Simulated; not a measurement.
# ZrH2 (fluorite): how the settings move a single-point run

How sensitive is a single-point run of ZrH2 (fluorite) to its settings? A reference run comes first, then five runs with altered input.

Program: an electronic-structure code. Level of theory: reference: DFT PBE, scalar-relativistic, plane waves, PAW. These are calculated values, not measurements.

### Step 1. The system as given

The structure is cubic, space group Fm-3m (No. 225). The conventional cell has a = 4.809 Å, b = 4.809 Å, c = 4.809 Å, α = 90.00°, β = 90.00°, γ = 90.00°. Around Zr (site symmetry m-3m) lie 8 H at 2.08 Å. Around H (site symmetry -43m) lie 4 Zr at 2.08 Å.

Structure file:

```cif
data_structure
_symmetry_space_group_name_H-M 'Fm-3m'
_symmetry_Int_Tables_number 225
_cell_length_a 4.8085
_cell_length_b 4.8085
_cell_length_c 4.8085
_cell_angle_alpha 90.000
_cell_angle_beta 90.000
_cell_angle_gamma 90.000
_cell_volume 111.18
loop_
_atom_site_label
_atom_site_type_symbol
_atom_site_symmetry_multiplicity
_atom_site_Wyckoff_symbol
_atom_site_fract_x
_atom_site_fract_y
_atom_site_fract_z
_atom_site_occupancy
Zr1 Zr 4 a 0.00000 0.00000 0.00000 1
H1 H 8 c 0.25000 0.75000 0.75000 1
```

### Step 2. Baseline

Input file input.yaml:

```yaml
crystal:
  lattice:
    - [0.0, 2.4042559114, 2.4042559114]
    - [2.4042559114, 0.0, 2.4042559114]
    - [2.4042559114, 2.4042559114, 0.0]
  atoms:
    - { symbol: Zr, position: [0.0, 0.0, 0.0] }
    - { symbol: H, position: [0.25, 0.25, 0.25] }
    - { symbol: H, position: [0.75, 0.75, 0.75] }
basis:
  ecutwfc: 420
  ecutrho_ratio: 4
kpoints:
  mp_grid: { grid: [12, 12, 12] }
hamiltonian:
  xc: pbe
scf:
  occupations: { method: gaussian, width: 0.05 }
output:
  forces: true
  stress: true
  eigenvalues: true
```

Command:

```bash
dft run input.yaml --threads 2 --pin off --max-ram 2662MiB --backend cpu --events-out ev --progress --plain --runs-dir out
```

The main lines of its log:

```text
[...]
Basis set: ecut = 420 eV, 537 PW (Γ), exchange–correlation on 48×48×48 points (8 copies of the dense FFT grid, shifted against one another)
[...]
k-points: 72 of 1728
[...]
SCF iter   1: F=—  HF=-4217.278294 eV  |F-HF|=—  |Δ(HF+E_count)|=         —  Δρ=2.43e-3  dr2=1.58e-3  ethr=1.77e-3  ⟨swp⟩=5.0  Hψ=4195  notcnv=0
preconditioner: auto → none  [metal: Δε(μ)=0.014 eV  Ē_g=7.730 eV  σ=0.050 eV  W_gap=0.16  n_scr=8 (ndim 8)  ℏωp=17.3 eV  f_vac=0.000  D(μ)=1.81/eV (n_scr^D=14)  sad-step TF]
SCF iter   2: F=—  HF=-4217.278287 eV  |F-HF|=—  |Δ(HF+E_count)|=   7.31e-6  Δρ=1.51e-3  dr2=6.92e-4  ethr=1.13e-5  ⟨swp⟩=2.1  Hψ=1559  notcnv=0
[...]
SCF iter   5: F=-4217.278394 eV  HF=-4217.278393 eV  |F-HF|=2.81e-7  |Δ(HF+E_count)|=   2.23e-8  Δρ=3.04e-5  dr2=6.35e-8  ethr=1.25e-8  ⟨swp⟩=2.2  Hψ=1206  notcnv=0
SCF iter   6: F=-4217.278394 eV  HF=-4217.278394 eV  |F-HF|=2.02e-9  |Δ(HF+E_count)|=   2.90e-7  Δρ=2.62e-6  dr2=5.17e-10  ethr=4.53e-10  ⟨swp⟩=2.0  Hψ=2856  notcnv=0
[...]
SCF converged after 6 iterations
Free energy (F): -4217.278394 eV
[...]
E sigma→0 (E₀):  -4217.277258 eV
[...]
Fermi energy:    12.824497 eV
[...]
  P = ⅓ Tr σ = -0.0726 GPa (-0.726 kbar)
[...]
```

Run time: 0.78 s. Hardware: 2 threads of Arm Neoverse V1, shared host; peak memory 0.29 GiB.

### Step 3. Changing settings: xc lda, hubbard.sites [{species: Zr, l: d, u_eff: 8.0}], hubbard.double_counting fll

Edit input.yaml of step 2 so:

```diff
@@ -15,3 +15,4 @@
 hamiltonian:
-  xc: pbe
+  xc: lda
+  hubbard: { sites: [{ species: Zr, l: d, u_eff: 8.0 }], double_counting: fll }
 scf:
@@ -21,2 +22 @@
   stress: true
-  eigenvalues: true
```

Command:

```bash
dft run input.yaml --threads 2 --pin off --max-ram 2662MiB --backend cpu --events-out ev --progress --plain --runs-dir out
```

The program printed, shortened:

```text
Warning: RAYON_NUM_THREADS=2 ignored (pool sized by the plan → 2); use --threads N
Zr: projections on atomic orbitals take those of the free atom [Ar 3d10] 4s2 4p6 4d2 5s2, of charge +0.00 (hamiltonian.pseudopotentials.projection_atoms); the dataset's partial waves leave at most 4.4e-6 of an orbital's norm unspanned inside its sphere
H: projections on atomic orbitals take those of the free atom 1s1, of charge +0.00 (hamiltonian.pseudopotentials.projection_atoms); the dataset's partial waves leave at most 1.2e-11 of an orbital's norm unspanned inside its sphere
[...]
Pseudopotentials: kind: paw
Pseudopotential: Zr, paw, valence charge 12, recommended cutoff 420 eV (normal), Zr.paw
Pseudopotential: H, paw, valence charge 1, recommended cutoff 420 eV (normal), H.paw
Functional definition: SPW92
[...]
Crystal: 3 atoms, lattice volume = 27.795 Å³
Basis set: ecut = 420 eV, 537 PW (Γ)
Bands: 11, of which v1, the nominal top of the filled ones, is band 7 counted from 1 (6 counted from 0)
Symmetry: 48 space group operations
Space group: Fm-3m (ITA 225), of the structure as read, at distance tolerance 3.0e-5 Å
k-points: 72 of 1728
[...]
SCF iter   1: F=—  HF=-4102.623221 eV  |F-HF|=—  |Δ(HF+E_count)|=         —  Δρ=9.17e-2  dr2=2.47e0  ethr=3.10e-3  ⟨swp⟩=5.0  Hψ=4188  notcnv=0
[...]
SCF iter   7: F=-4102.256144 eV  HF=-4102.256144 eV  |F-HF|=6.20e-8  |Δ(HF+E_count)|=   1.00e-6  Δρ=1.53e-5  dr2=8.26e-8  ethr=7.14e-10  ⟨swp⟩=2.9  Hψ=3119  notcnv=0
[...]
SCF converged after 7 iterations
Free energy (F): -4102.256144 eV
[...]
E sigma→0 (E₀):  -4102.255451 eV
Entropy (-TS):   -0.001386 eV (-0.462 meV/atom)
Fermi energy:    13.663891 eV
[...]
--- Forces (eV/Å), atoms counted from 1 ---
  atom   1  Zr    -0.00000000     0.00000000     0.00000000
  atom   2  H      0.00000000     0.00000000     0.00000000
  atom   3  H      0.00000000     0.00000000     0.00000000
[...]
--- Stress (GPa, compression-positive) ---
        2.756172       0.000000      -0.000000
       -0.000000       2.756172       0.000000
       -0.000000       0.000000       2.756172
  P = ⅓ Tr σ = 2.7562 GPa (27.562 kbar)
Occupation matrices written to <dir>
```

It took 1.4 s on 2 threads of Arm Neoverse V1, shared host; peak memory 0.3 GiB.

After a change of functional the difference of the totals has no physical meaning; the pressure goes from -0.1 to 2.8 GPa. The Hubbard U changed too.

### Step 4. Changing settings: hubbard.sites [{species: Zr, l: d, u_eff: 3.0}], hubbard.double_counting fll

Edit input.yaml of step 2 so:

```diff
@@ -16,2 +16,3 @@
   xc: pbe
+  hubbard: { sites: [{ species: Zr, l: d, u_eff: 3.0 }], double_counting: fll }
 scf:
@@ -21,2 +22 @@
   stress: true
-  eigenvalues: true
```

Command:

```bash
dft run input.yaml --threads 2 --pin off --max-ram 2662MiB --backend cpu --events-out ev --progress --plain --runs-dir out
```

The program printed, shortened:

```text
Warning: RAYON_NUM_THREADS=2 ignored (pool sized by the plan → 2); use --threads N
Zr: projections on atomic orbitals take those of the free atom [Ar 3d10] 4s2 4p6 4d2 5s2, of charge +0.00 (hamiltonian.pseudopotentials.projection_atoms); the dataset's partial waves leave at most 4.4e-6 of an orbital's norm unspanned inside its sphere
H: projections on atomic orbitals take those of the free atom 1s1, of charge +0.00 (hamiltonian.pseudopotentials.projection_atoms); the dataset's partial waves leave at most 1.2e-11 of an orbital's norm unspanned inside its sphere
[...]
[... 3 set-up lines as earlier in the session ...]
Functional definition: PBE
[...]
Crystal: 3 atoms, lattice volume = 27.795 Å³
[...]
[... 1 set-up line as earlier in the session ...]
k-points: 72 of 1728
[...]
SCF iter   1: F=—  HF=-4214.610417 eV  |F-HF|=—  |Δ(HF+E_count)|=         —  Δρ=8.53e-2  dr2=2.01e0  ethr=3.10e-3  ⟨swp⟩=5.0  Hψ=4168  notcnv=0
[...]
SCF iter   7: F=-4214.061181 eV  HF=-4214.061181 eV  |F-HF|=8.14e-10  |Δ(HF+E_count)|=   1.91e-7  Δρ=2.31e-6  dr2=9.05e-10  ethr=7.14e-10  ⟨swp⟩=4.0  Hψ=2598  notcnv=0
[...]
SCF converged after 7 iterations
Free energy (F): -4214.061181 eV
[...]
E sigma→0 (E₀):  -4214.060499 eV
Entropy (-TS):   -0.001365 eV (-0.455 meV/atom)
Fermi energy:    13.345423 eV
[...]
--- Forces (eV/Å), atoms counted from 1 ---
  atom   1  Zr    -0.00000000     0.00000000    -0.00000000
  atom   2  H     -0.00000000    -0.00000000     0.00000000
  atom   3  H      0.00000000     0.00000000     0.00000000
[...]
--- Stress (GPa, compression-positive) ---
        2.458871       0.000000       0.000000
        0.000000       2.458871      -0.000000
        0.000000      -0.000000       2.458871
  P = ⅓ Tr σ = 2.4589 GPa (24.589 kbar)
Occupation matrices written to <dir>
```

It took 1.4 s on 2 threads of Arm Neoverse V1, shared host; peak memory 0.3 GiB.

Changing the Hubbard U moves the energy by +1.07 eV/atom, and the pressure goes from -0.1 to 2.5 GPa. The U term adds an energy of its own, so the shift says nothing about which run is better. Cost: 7 SCF cycles against 6.

### Step 5. Variant: preconditioner none

Edit input.yaml of step 2 so:

```diff
@@ -18,2 +18,3 @@
   occupations: { method: gaussian, width: 0.05 }
+  mixing: { preconditioner: none }
 output:
@@ -21,2 +22 @@
   stress: true
-  eigenvalues: true
```

Command:

```bash
dft run input.yaml --threads 2 --pin off --max-ram 2662MiB --backend cpu --events-out ev --progress --plain --runs-dir out
```

The program printed, shortened:

```text
Warning: RAYON_NUM_THREADS=2 ignored (pool sized by the plan → 2); use --threads N
[...]
[... 4 set-up lines as earlier in the session ...]
[...]
Crystal: 3 atoms, lattice volume = 27.795 Å³
Basis set: ecut = 420 eV, 537 PW (Γ), exchange–correlation on 48×48×48 points (8 copies of the dense FFT grid, shifted against one another)
Bands: 11, of which v1, the nominal top of the filled ones, is band 7 counted from 1 (6 counted from 0)
[... 2 set-up lines as earlier in the session ...]
k-points: 72 of 1728
[...]
SCF iter   1: F=—  HF=-4217.278294 eV  |F-HF|=—  |Δ(HF+E_count)|=         —  Δρ=2.43e-3  dr2=1.58e-3  ethr=1.77e-3  ⟨swp⟩=5.0  Hψ=4195  notcnv=0
[...]
SCF iter   6: F=-4217.278394 eV  HF=-4217.278394 eV  |F-HF|=6.55e-11  |Δ(HF+E_count)|=   1.48e-9  Δρ=8.55e-7  dr2=6.23e-11  ethr=3.26e-11  ⟨swp⟩=1.6  Hψ=2368  notcnv=0
[...]
SCF converged after 6 iterations
Free energy (F): -4217.278394 eV
[...]
E sigma→0 (E₀):  -4217.277258 eV
Entropy (-TS):   -0.002271 eV (-0.757 meV/atom)
Fermi energy:    12.824504 eV
[...]
--- Forces (eV/Å), atoms counted from 1 ---
  atom   1  Zr    -0.00000000     0.00000000     0.00000000
  atom   2  H      0.00000000    -0.00000000    -0.00000000
  atom   3  H      0.00000000    -0.00000000    -0.00000000
[...]
--- Stress (GPa, compression-positive) ---
       -0.072601       0.000000      -0.000000
        0.000000      -0.072601       0.000000
        0.000000      -0.000000      -0.072601
  P = ⅓ Tr σ = -0.0726 GPa (-0.726 kbar)
```

It took 0.77 s on 2 threads of Arm Neoverse V1, shared host; peak memory 0.29 GiB.

Energy and cycle count are those of the reference, so the change (mixing) left the result and the number of cycles as they were.

### Step 6. Changing settings: ecutrho_ratio 6, hubbard.sites [{species: Zr, l: d, u_eff: 8.0}], hubbard.double_counting amf, chi_scale 0.1

Edit input.yaml of step 2 so:

```diff
@@ -11,3 +11,3 @@
   ecutwfc: 420
-  ecutrho_ratio: 4
+  ecutrho_ratio: 6
 kpoints:
@@ -16,4 +16,6 @@
   xc: pbe
+  hubbard: { sites: [{ species: Zr, l: d, u_eff: 8.0 }], double_counting: amf }
 scf:
   occupations: { method: gaussian, width: 0.05 }
+  initial_density: { chi_scale: 0.1 }
 output:
@@ -21,2 +23 @@
   stress: true
-  eigenvalues: true
```

Command:

```bash
dft run input.yaml --threads 2 --pin off --max-ram 2662MiB --backend cpu --events-out ev --progress --plain --runs-dir out
```

The program printed, shortened:

```text
Warning: RAYON_NUM_THREADS=2 ignored (pool sized by the plan → 2); use --threads N
Zr: projections on atomic orbitals take those of the free atom [Ar 3d10] 4s2 4p6 4d2 5s2, of charge +0.00 (hamiltonian.pseudopotentials.projection_atoms); the dataset's partial waves leave at most 4.4e-6 of an orbital's norm unspanned inside its sphere
H: projections on atomic orbitals take those of the free atom 1s1, of charge +0.00 (hamiltonian.pseudopotentials.projection_atoms); the dataset's partial waves leave at most 1.2e-11 of an orbital's norm unspanned inside its sphere
[...]
[... 4 set-up lines as earlier in the session ...]
[...]
Crystal: 3 atoms, lattice volume = 27.795 Å³
[...]
k-points: 72 of 1728
[...]
SCF iter   1: F=—  HF=-4217.885216 eV  |F-HF|=—  |Δ(HF+E_count)|=         —  Δρ=7.62e-2  dr2=1.58e0  ethr=3.10e-3  ⟨swp⟩=5.1  Hψ=4172  notcnv=0
[...]
SCF iter   7: F=-4217.472766 eV  HF=-4217.472766 eV  |F-HF|=1.66e-9  |Δ(HF+E_count)|=   2.54e-7  Δρ=5.26e-6  dr2=7.94e-9  ethr=7.14e-10  ⟨swp⟩=4.7  Hψ=2637  notcnv=0
[...]
SCF converged after 7 iterations
Free energy (F): -4217.472766 eV
[...]
E sigma→0 (E₀):  -4217.472203 eV
Entropy (-TS):   -0.001125 eV (-0.375 meV/atom)
Fermi energy:    12.605796 eV
[...]
DFT+U double counting: amf (around mean field; hamiltonian.hubbard.double_counting)
--- Forces (eV/Å), atoms counted from 1 ---
  atom   1  Zr    -0.00000000    -0.00000000    -0.00000000
  atom   2  H      0.00000000    -0.00000000    -0.00000000
  atom   3  H      0.00000000    -0.00000000    -0.00000000
[...]
--- Stress (GPa, compression-positive) ---
        2.210702       0.000000       0.000000
        0.000000       2.210702       0.000000
       -0.000000      -0.000000       2.210702
  P = ⅓ Tr σ = 2.2107 GPa (22.107 kbar)
Occupation matrices written to <dir>
```

Wall time 1.4 s (2 threads of Arm Neoverse V1, shared host); peak memory 0.32 GiB.

Changing the numerical grids, Hubbard U and start moves the energy by -64.8 meV/atom, and the pressure goes from -0.1 to 2.2 GPa. The U term adds an energy of its own, so the shift says nothing about which run is better.

### Step 7. Changing settings: ecutwfc 400 eV, chi_scale 0.3

Edit input.yaml of step 2 so:

```diff
@@ -10,3 +10,3 @@
 basis:
-  ecutwfc: 420
+  ecutwfc: "400 eV"
   ecutrho_ratio: 4
@@ -18,2 +18,3 @@
   occupations: { method: gaussian, width: 0.05 }
+  initial_density: { chi_scale: 0.3 }
 output:
@@ -21,2 +22 @@
   stress: true
-  eigenvalues: true
```

Command:

```bash
dft run input.yaml --threads 2 --pin off --max-ram 2662MiB --backend cpu --events-out ev --progress --plain --runs-dir out
```

The program printed, shortened:

```text
Warning: basis.ecutwfc = 400 eV is below the records' recommended 420 eV, and the density's cutoff is lower with it unless basis.ecutrho_ratio is high enough to keep the records' density cutoff: compare with a run at a higher cutoff
Warning: basis.ecutrho_ratio = 4 (ecutrho = 1600 eV) is below the records' recommended 1680 eV
Warning: RAYON_NUM_THREADS=2 ignored (pool sized by the plan → 2); use --threads N
[...]
[... 4 set-up lines as earlier in the session ...]
[...]
Crystal: 3 atoms, lattice volume = 27.795 Å³
Basis set: ecut = 400 eV, 531 PW (Γ), exchange–correlation on 48×48×48 points (8 copies of the dense FFT grid, shifted against one another)
Bands: 11, of which v1, the nominal top of the filled ones, is band 7 counted from 1 (6 counted from 0)
[... 2 set-up lines as earlier in the session ...]
k-points: 72 of 1728
[...]
SCF iter   1: F=—  HF=-4217.792586 eV  |F-HF|=—  |Δ(HF+E_count)|=         —  Δρ=6.90e-2  dr2=1.31e0  ethr=3.10e-3  ⟨swp⟩=5.0  Hψ=4165  notcnv=0
[...]
SCF iter   6: F=-4217.276235 eV  HF=-4217.276235 eV  |F-HF|=7.61e-10  |Δ(HF+E_count)|=   1.13e-7  Δρ=4.62e-6  dr2=2.15e-9  ethr=7.14e-10  ⟨swp⟩=4.5  Hψ=2661  notcnv=0
[...]
SCF converged after 6 iterations
Free energy (F): -4217.276235 eV
[...]
E sigma→0 (E₀):  -4217.275099 eV
Entropy (-TS):   -0.002271 eV (-0.757 meV/atom)
Fermi energy:    12.824630 eV
[...]
--- Forces (eV/Å), atoms counted from 1 ---
  atom   1  Zr    -0.00000000     0.00000000    -0.00000000
  atom   2  H      0.00000000    -0.00000000     0.00000000
  atom   3  H      0.00000000    -0.00000000     0.00000000
[...]
--- Stress (GPa, compression-positive) ---
       -0.052766       0.000000       0.000000
        0.000000      -0.052766      -0.000000
       -0.000000       0.000000      -0.052766
  P = ⅓ Tr σ = -0.0528 GPa (-0.528 kbar)
```

Wall time 0.76 s (2 threads of Arm Neoverse V1, shared host); peak memory 0.27 GiB.

Changing the cutoff and start moves the energy by +0.7 meV/atom. The lower cutoff gives the higher energy: the smaller basis describes the state less well. The log warns that the cutoff is under what these potentials recommend, so the shift is basis error.

### Step 8. All runs together

| run | ending | energy change | pressure (GPa) | gap (eV) | force (eV/Å) | cycles | time |
| --- | --- | --- | --- | --- | --- | --- | --- |
| reference | converged | 0 | -0.1 | 0.00 | 0.00 | 6 | 0.78 s |
| 1: xc lda, hubbard.sites [{species: Zr, l: d, u_eff: 8.0}], hubbard.double_counting fll | converged | not comparable | 2.8 | 0.00 | 0.00 | 7 | 1.4 s |
| 2: hubbard.sites [{species: Zr, l: d, u_eff: 3.0}], hubbard.double_counting fll | converged | +1.07 eV/atom (U changed: no physical gain or loss) | 2.5 | 0.00 | 0.00 | 7 | 1.4 s |
| 3: preconditioner none | converged | 0.0 meV/atom | -0.1 | 0.00 | 0.00 | 6 | 0.77 s |
| 4: ecutrho_ratio 6, hubbard.sites [{species: Zr, l: d, u_eff: 8.0}], hubbard.double_counting amf, chi_scale 0.1 | converged | -64.8 meV/atom (U changed: no physical gain or loss) | 2.2 | 0.00 | 0.00 | 7 | 1.4 s |
| 5: ecutwfc 400 eV, chi_scale 0.3 | converged | +0.7 meV/atom | -0.1 | 0.00 | 0.00 | 6 | 0.76 s |

Residual by cycle in the longest SCF loop of each run; runs are numbered as in the table. The quantity is the density residual dr2, in eV.

```
cycle  reference    run 1    run 2    run 3    run 4    run 5
    1    0.00158     2.47     2.01  0.00158     1.58     1.31
    2     6.9e-4    0.636    0.543   2.5e-4    0.461    0.343
    3     1.3e-5  0.00183  0.00128   4.3e-6  0.00188  0.00118
    4     1.7e-6   3.0e-4   6.8e-5   4.1e-7   2.1e-4   1.3e-5
    5     6.4e-8   9.6e-5   9.7e-6   4.6e-9   7.0e-5   3.4e-7
    6    5.2e-10   5.3e-6   1.8e-7  6.2e-11   1.2e-6   2.1e-9
    7          -   8.3e-8  9.0e-10        -   7.9e-9        -
```

Of the converged runs whose energies compare with the reference's, «ecutwfc 400 eV, chi_scale 0.3» moves the energy most (+0.7 meV/atom). Run 5 ran under the cutoff that the potentials recommend, as the log warns, so basis error is mixed into its values. A changed U is a change of model: its shifts are not errors of convergence.
